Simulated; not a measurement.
# CdGa2Se4 (element-swapped structure): how the settings move a relaxation

How sensitive is a relaxation of CdGa2Se4 (element-swapped structure) to its settings? A reference run comes first, then four runs with altered input.

Method: reference: DFT PBE, plane waves, PAW, scalar-relativistic, no spin polarisation.

**1. The system as given**

Symmetry: I-4, No. 82, tetragonal system. The conventional cell has a = 5.770 Å, b = 5.770 Å, c = 10.425 Å, α = 90.00°, β = 90.00°, γ = 90.00°. Ga (site symmetry -4) has 4 Se at 2.41 Å as nearest neighbours. Ga (site symmetry -4) has 4 Se at 2.38 Å as nearest neighbours. Around Cd (site symmetry -4) lie 4 Se at 2.61 Å. Around Se (site symmetry 1) lie 2 Ga at 2.38 to 2.41 Å and 1 Cd at 2.61 Å.

Coordinates:

```cif
data_structure
_symmetry_space_group_name_H-M 'P 1'
_symmetry_Int_Tables_number 1
_cell_length_a 5.7702
_cell_length_b 5.7702
_cell_length_c 6.6194
_cell_angle_alpha 64.160
_cell_angle_beta 64.160
_cell_angle_gamma 90.000
_cell_volume 173.55
loop_
_atom_site_label
_atom_site_type_symbol
_atom_site_fract_x
_atom_site_fract_y
_atom_site_fract_z
_atom_site_occupancy
Ga1 Ga 0.50000 0.50000 0.00000 1
Ga2 Ga 0.75000 0.25000 0.50000 1
Cd1 Cd 0.00000 0.00000 0.00000 1
Se1 Se 0.40000 0.41000 0.72000 1
Se2 Se 0.59000 0.12000 0.28000 1
Se3 Se 0.88000 0.87000 0.72000 1
Se4 Se 0.13000 0.60000 0.28000 1
```

**2. Reference**

File input.yaml:

```yaml
crystal:
  lattice:
    - [0.0, 5.770185, 0.0]
    - [5.770185, 0.0, 0.0]
    - [2.885093, 2.885093, -5.212415]
  atoms:
    - { symbol: Ga, position: [0.5, 0.5, 0.0] }
    - { symbol: Ga, position: [0.75, 0.25, 0.5] }
    - { symbol: Cd, position: [0.0, 0.0, 0.0] }
    - { symbol: Se, position: [0.4, 0.41, 0.72] }
    - { symbol: Se, position: [0.59, 0.12, 0.28] }
    - { symbol: Se, position: [0.88, 0.87, 0.72] }
    - { symbol: Se, position: [0.13, 0.6, 0.28] }
  symmetry: { tolerance: 0.0003 }
kpoints:
  mp_grid: { grid: [4, 4, 4], shift: [0, 0, 0] }
magnetization:
  spin_polarized: false
scf:
  occupations: { method: fermi_dirac, width: 0.07 }
hamiltonian:
  pseudopotentials: { kind: paw }
  xc: pbe
basis:
  ecutwfc: 420
output:
  forces: true
  stress: true
  eigenvalues: true
relax:
  max_steps: 40
  cell: {}
```

The run is started by

```
dft run input.yaml --threads 1 --pin off --max-ram 2560MiB --backend cpu --events-out ev --progress --plain --runs-dir out
```

The log of the run (excerpt; [...] marks lines left out):

```text
Warning: RAYON_NUM_THREADS=1 ignored (pool sized by the plan → 1); use --threads N
[...]
Pseudopotentials: kind: paw
Pseudopotential: Ga, paw, valence charge 13, recommended cutoff 420 eV (normal), Ga.paw
Pseudopotential: Cd, paw, valence charge 20, recommended cutoff 420 eV (normal), Cd.paw
Pseudopotential: Se, paw, valence charge 16, recommended cutoff 420 eV (normal), Se.paw
Functional definition: PBE
[...]
Crystal: 7 atoms, lattice volume = 173.548 Å³
Basis set: ecut = 420 eV, 3385 PW (Γ), exchange–correlation on 80×80×90 points (8 copies of the dense FFT grid, shifted against one another)
Bands: 66, of which v1, the nominal top of the filled ones, is band 55 counted from 1 (54 counted from 0)
Symmetry: 4 space group operations
Space group: I-4 (ITA 82), of the structure as read, at distance tolerance 1.7e-3 Å
k-points: 14 of 64 (time reversal used)
[...]
SCF iter   1: F=—  HF=-37700.965169 eV  |F-HF|=—  |Δ(HF+E_count)|=         —  Δρ=6.76e-4  dr2=5.92e-4  ethr=1.77e-3  ⟨swp⟩=5.9  Hψ=3150  notcnv=0  defer=5
[...]
relax step   1: F+E_penalty+E_count = -37700.96773996 eV  Δ(F+E_penalty+E_count) = +0.000e0 eV  max|allowed force component| = 4.132e-1 eV/Å  Δτ_max = 0.0000 Å  P = +4.972 GPa  Ω = 173.548 Å³  (7 SCF iters, dr2 threshold 1.00e-7 eV, accepted)
[...]
  atom   2  Ga    -0.00000000    -0.00000000     0.00000000
  atom   3  Cd    -0.00000000     0.00000000     0.00000000
  atom   4  Se    -0.00012473     0.00208470     0.00019299
  atom   5  Se     0.00208470     0.00012473    -0.00019299
  atom   6  Se     0.00012473    -0.00208470     0.00019299
  atom   7  Se    -0.00208470    -0.00012473    -0.00019299
[...]
--- Stress (GPa, compression-positive) ---
       -0.008107       0.000000      -0.000000
       -0.000000      -0.008107      -0.000000
       -0.000000      -0.000000      -0.002284
  P = ⅓ Tr σ = -0.0062 GPa (-0.062 kbar)
--- Band table (eV; the first three rows and the last of 14) ---
[...]
--- Relaxed structure (6 steps of the walk, 6 accepted, 1 SCFs on fresh bases) ---
  F+E_penalty+E_count = -37701.19641588 eV   max|allowed force component| = 2.085e-3 eV/Å   (the final SCF, on the basis selected at the relaxed cell)
  cell:  # Å, volume = 189.0339 Å³
    - [-6.769335178667861e-15, 5.868245577255905, 2.814552171653892e-7]
    - [5.868245577255905, -6.769335158990648e-15, 2.814552171599511e-7]
    - [2.934123051911713, 2.934123051911713, -5.489376674977662]
  atoms:
    - { symbol: Ga, position: [0.5000000000000001, 0.5000000000000001, 4.754634160954803e-20] }
    - { symbol: Ga, position: [0.7499999999999999, 0.24999999999999994, 0.5] }
    - { symbol: Cd, position: [3.251802595273127e-19, -3.7003974437141524e-19, 4.754372784363255e-20] }
    - { symbol: Se, position: [0.39948583979492164, 0.41028484084562095, 0.7243481972514445] }
    - { symbol: Se, position: [0.5897151591543791, 0.12383403704636639, 0.27565180274855544] }
    - { symbol: Se, position: [0.8761659629536336, 0.8653669619029347, 0.7243481972514445] }
    - { symbol: Se, position: [0.13463303809706548, 0.6005141602050781, 0.2756518027485555] }
```

Wall time 31 s (1 thread of AMD EPYC 9B45 (Zen 5), shared host); peak memory 0.57 GiB.

**3. Changed: starting moments, spin_polarized true, chi_scale 0.1**

File input.yaml:

```yaml
crystal:
  lattice:
    - [0.0, 5.770185, 0.0]
    - [5.770185, 0.0, 0.0]
    - [2.885093, 2.885093, -5.212415]
  atoms:
    - { symbol: Ga, position: [0.5, 0.5, 0.0], spin: -4.0 }
    - { symbol: Ga, position: [0.75, 0.25, 0.5], spin: 1.0 }
    - { symbol: Cd, position: [0.0, 0.0, 0.0], spin: -4.0 }
    - { symbol: Se, position: [0.4, 0.41, 0.72], spin: -2.0 }
    - { symbol: Se, position: [0.59, 0.12, 0.28], spin: 2.0 }
    - { symbol: Se, position: [0.88, 0.87, 0.72], spin: -4.0 }
    - { symbol: Se, position: [0.13, 0.6, 0.28], spin: -4.0 }
  symmetry: { tolerance: 0.0003 }
kpoints:
  mp_grid: { grid: [4, 4, 4], shift: [0, 0, 0] }
magnetization:
  spin_polarized: true
scf:
  occupations: { method: fermi_dirac, width: 0.07 }
  initial_density: { chi_scale: 0.1 }
hamiltonian:
  pseudopotentials: { kind: paw }
  xc: pbe
basis:
  ecutwfc: 420
output:
  forces: true
  stress: true
  eigenvalues: true
  write_density: true
  write_potential: true
  elf: true
  volumetric_format: npy
relax:
  max_steps: 40
  cell: {}
```

The run is started by

```
dft run input.yaml --threads 1 --pin off --max-ram 2560MiB --backend cpu --events-out ev --progress --plain --runs-dir out
```

The log of the run (excerpt; [...] marks lines left out):

```text
Warning: RAYON_NUM_THREADS=1 ignored (pool sized by the plan → 1); use --threads N
[...]
[... 5 set-up lines as earlier in the session ...]
[...]
Crystal: 7 atoms, lattice volume = 173.548 Å³
Basis set: ecut = 420 eV, 3385 PW (Γ), exchange–correlation on 80×80×90 points (8 copies of the dense FFT grid, shifted against one another)
Bands: 79, of which v1, the nominal top of the filled ones, is band 55 counted from 1 (54 counted from 0)
Symmetry: 1 space group operations
Space group: P1 (ITA 1), of the structure as read, at distance tolerance 1.7e-3 Å
Magnetic group: BNS 1.1 (UNI 1), of the structure as read, at distance tolerance 1.7e-3 Å
k-points: 36 of 64 (time reversal used)
[...]
Starting moments: Σ|m| = 21 μB on 7 of 7 sites
[...]
WARN: the starting moments were not kept: the SCF closed with an absolute magnetisation of 4.9e-6 μB, where they sum to 21 μB in size (7 sites). That is at most 0.1 of that sum. Measured as dr2_m measures the in/out step, that magnetisation stands 8.4e-13 eV from none, at or under the [...]
  P = ⅓ Tr σ = -0.0062 GPa (-0.062 kbar)
--- Band table (eV; the first three rows and the last of 72) ---
[...]
--- Relaxed structure (6 steps of the walk, 6 accepted, 1 SCFs on fresh bases) ---
  F+E_penalty+E_count = -37701.19641581 eV   max|allowed force component| = 2.096e-3 eV/Å   (the final SCF, on the basis selected at the relaxed cell)
  cell:  # Å, volume = 189.0343 Å³
    - [-3.6412775086697046e-8, 5.8682436407602205, 3.363208958066459e-7]
    - [5.868243622518878, -3.6412775086697046e-8, 2.9274745655702476e-7]
    - [2.934122037100783, 2.934122006860006, -5.489392112832008]
  atoms:
    - { symbol: Ga, position: [0.5000000130316743, 0.4999999759228229, 7.473651006783181e-9] }
    - { symbol: Ga, position: [0.7500000030794349, 0.25000001281982026, 0.4999999868027113] }
    - { symbol: Cd, position: [1.0156933442275317e-8, 1.0976181775544984e-8, 2.8266162775855246e-9] }
    - { symbol: Se, position: [0.39948547837376513, 0.41028387354124124, 0.7243489724728708] }
    - { symbol: Se, position: [0.5897161152845697, 0.12383443544791051, 0.27565103325772494] }
    - { symbol: Se, position: [0.8761655163534212, 0.8653671560482771, 0.7243489958978169] }
    - { symbol: Se, position: [0.13463286372020236, 0.6005145352437458, 0.2756510012686081] }
```

Run time: 4.3 min. Hardware: 1 thread of AMD EPYC 9B45 (Zen 5), shared host; peak memory 1.1 GiB.

With the changed spin polarisation and start the energy stays within 0.5 meV/atom: no moment survives, so both runs end on the same non-magnetic state.

**4. The same system, input altered**

Changes to input.yaml since step 2:

```diff
@@ -20,4 +20,5 @@
   occupations: { method: fermi_dirac, width: 0.07 }
+  eigensolver: { kind: davidson }
 hamiltonian:
-  pseudopotentials: { kind: paw }
+  pseudopotentials: { kind: paw, source: jth }
   xc: pbe
@@ -32 +33,2 @@
   cell: {}
+accuracy: high
```

The run is started by

```
dft run input.yaml --threads 1 --pin off --max-ram 2560MiB --backend cpu --events-out ev --progress --plain --runs-dir out
```

The log of the run:

```text
Error: no pseudopotential record for Cd at <dir> Nothing was run.
  By this build's list the table `kind: paw`, `source: jth` of `hamiltonian.pseudopotentials` has no Cd in this build's library.
Fix: take Cd from another table that serves this run, or name a record of your own for Cd alone.
  `kind`, and `accuracy` or `source` (`level` with this project's own files alone, `core` of norm-conserving files with no table named), under `hamiltonian.pseudopotentials` apply to every element of the deck. For PBE this build's library has files of Cd, which may not all serve this run, under
    kind: paw      source: dft, or accuracy: standard or stringent (the limits of `source: dft`: that key's Limitations)
    kind: nc       source: dft or spms, or accuracy: standard or stringent
  To change Cd alone, name a record of the deck's `kind` under `hamiltonian.pseudopotentials.paw`, as `Cd: <path>` (`python -m dft.pseudopotential add <file.upf> <file.paw>` makes one from a UPF file).
  `python` is the interpreter of the environment that holds the engine's wheel, or a checkout's `.venv/bin/python`.
```

It took 0.02 s on 1 thread of AMD EPYC 9B45 (Zen 5), shared host; peak memory 0.11 GiB.

**5. What went wrong**

The run ended at the input check. It says: «no pseudopotential record for Cd at <dir> Nothing was run.»

**6. Changed: chi_scale 0.3**

Changes to input.yaml since step 2:

```diff
@@ -20,2 +20,3 @@
   occupations: { method: fermi_dirac, width: 0.07 }
+  initial_density: { chi_scale: 0.3 }
 hamiltonian:
```

The run is started by

```
dft run input.yaml --threads 1 --pin off --max-ram 2560MiB --backend cpu --events-out ev --progress --plain --runs-dir out
```

The log of the run (excerpt; [...] marks lines left out):

```text
Warning: RAYON_NUM_THREADS=1 ignored (pool sized by the plan → 1); use --threads N
[...]
[... 5 set-up lines as earlier in the session ...]
[...]
Crystal: 7 atoms, lattice volume = 173.548 Å³
Basis set: ecut = 420 eV, 3385 PW (Γ), exchange–correlation on 80×80×90 points (8 copies of the dense FFT grid, shifted against one another)
Bands: 66, of which v1, the nominal top of the filled ones, is band 55 counted from 1 (54 counted from 0)
[... 2 set-up lines as earlier in the session ...]
k-points: 14 of 64 (time reversal used)
[...]
--- Relaxed structure (6 steps of the walk, 6 accepted, 1 SCFs on fresh bases) ---
  F+E_penalty+E_count = -37701.19641573 eV   max|allowed force component| = 2.060e-3 eV/Å   (the final SCF, on the basis selected at the relaxed cell)
  cell:  # Å, volume = 189.0349 Å³
    - [-6.769331906145977e-15, 5.868243155118905, 2.814551009938569e-7]
    - [5.868243155118905, -6.769331886468803e-15, 2.8145510098841947e-7]
    - [2.9341218408448975, 2.9341218408448975, -5.489411792622399]
  atoms:
    - { symbol: Ga, position: [0.5000000000000002, 0.5000000000000002, -1.7830043539703022e-19] }
    - { symbol: Ga, position: [0.75, 0.25, 0.4999999999999999] }
    - { symbol: Cd, position: [-1.108319125467e-19, 2.6362056059566894e-19, -1.7828898023315768e-19] }
    - { symbol: Se, position: [0.3994864594548025, 0.4102843616928988, 0.7243487553012816] }
    - { symbol: Se, position: [0.5897156383071013, 0.12383521475608425, 0.27565124469871827] }
    - { symbol: Se, position: [0.8761647852439161, 0.8653668830058197, 0.7243487553012815] }
    - { symbol: Se, position: [0.1346331169941803, 0.6005135405451978, 0.27565124469871827] }
```

Wall time 35 s (1 thread of AMD EPYC 9B45 (Zen 5), shared host); peak memory 0.55 GiB.

Same state: the changed start leaves the energy within 0.5 meV/atom. Cost: 56 SCF cycles against 48.

**7. A further run, with the input changed**

Changes to input.yaml since step 2:

```diff
@@ -15,3 +15,3 @@
 kpoints:
-  mp_grid: { grid: [4, 4, 4], shift: [0, 0, 0] }
+  mp_grid: { grid: [1, 1, 1], shift: [0, 0, 0] }
 magnetization:
```

The run is started by

```
dft run input.yaml --threads 1 --pin off --max-ram 2560MiB --backend cpu --events-out ev --progress --plain --runs-dir out
```

The log of the run (excerpt; [...] marks lines left out):

```text
Warning: RAYON_NUM_THREADS=1 ignored (pool sized by the plan → 1); use --threads N
[...]
[... 5 set-up lines as earlier in the session ...]
[...]
Crystal: 7 atoms, lattice volume = 173.548 Å³
Basis set: ecut = 420 eV, 3385 PW (Γ), exchange–correlation on 80×80×90 points (8 copies of the dense FFT grid, shifted against one another)
Bands: 66, of which v1, the nominal top of the filled ones, is band 55 counted from 1 (54 counted from 0)
[... 2 set-up lines as earlier in the session ...]
k-points: 1
[...]
--- Relaxed structure (9 steps of the walk, 7 accepted, 1 SCFs on fresh bases) ---
  F+E_penalty+E_count = -37702.50749334 eV   max|allowed force component| = 1.030e-3 eV/Å   (the final SCF, on the basis selected at the relaxed cell)
  cell:  # Å, volume = 155.9805 Å³
    - [-7.069211138002469e-15, 6.090196924190429, 2.9210053921007214e-7]
    - [6.090196924190429, -7.0692111158358164e-15, 2.9210053916804157e-7]
    - [3.045098663796494, 3.045098663796494, -4.205402900278984]
  atoms:
    - { symbol: Ga, position: [0.49999999999999994, 0.49999999999999994, 1.7827396561742852e-19] }
    - { symbol: Ga, position: [0.75, 0.25, 0.49999999999999994] }
    - { symbol: Cd, position: [3.969935665238764e-20, 7.996306344189359e-20, 1.782889946988737e-19] }
    - { symbol: Se, position: [0.40970639833263917, 0.4361212599140378, 0.6692800255685389] }
    - { symbol: Se, position: [0.5638787400859622, 0.07898642390117844, 0.330719974431461] }
    - { symbol: Se, position: [0.9210135760988214, 0.8945987145174232, 0.6692800255685387] }
    - { symbol: Se, position: [0.1054012854825768, 0.5902936016673606, 0.330719974431461] }
```

It took 7 s on 1 thread of AMD EPYC 9B45 (Zen 5), shared host; peak memory 0.45 GiB.

**8. Can this result be trusted?**

The program finished normally. That alone doesn't make the input a sound one.

Look at the input: kpoints.mp_grid.grid is [1, 1, 1]. Band dispersion is ignored when only one k-point is used.

To undo it: set kpoints.mp_grid.grid to [4, 4, 4].

Changing the k-point mesh moves the energy by -187.3 meV/atom, and the gap on the mesh goes from 1.34 to 0.95 eV and the final volume goes from 189.03 to 155.98 Å³. The energy is not variational in the mesh, so the sign tells nothing. A gap read on a mesh depends on which points the mesh holds, and a coarse mesh shifts the density too. Cost: 80 SCF cycles against 48, 7 s against 31 s.

**9. Comparison**

```tsv
run	ending	energy change	pressure (GPa)	gap (eV)	force (eV/Å)	cycles	time
reference	converged	0	0.0	1.34	0.00	48	31 s
1: starting moments, spin_polarized true, chi_scale 0.1	converged	0.0 meV/atom	0.0	1.34	0.00	68	4.3 min
2: eigensolver.kind davidson, pseudopotentials.source jth, accuracy high	refused	-	-	-	-	-	0.02 s
3: chi_scale 0.3	converged	0.0 meV/atom	0.0	1.34	0.00	56	35 s
4: mp_grid.grid [1, 1, 1]	converged	-187.3 meV/atom	0.0	0.95	0.00	80	7 s
```

Times don't compare one to one where runs were asked for different outputs or read a saved state (see the inputs); cycles may leave out searches for a lower state.

Of the converged runs whose energies compare with the reference's, «mp_grid.grid [1, 1, 1]» moves the energy most (-187.3 meV/atom). 1 of the 4 altered inputs did not end normally.
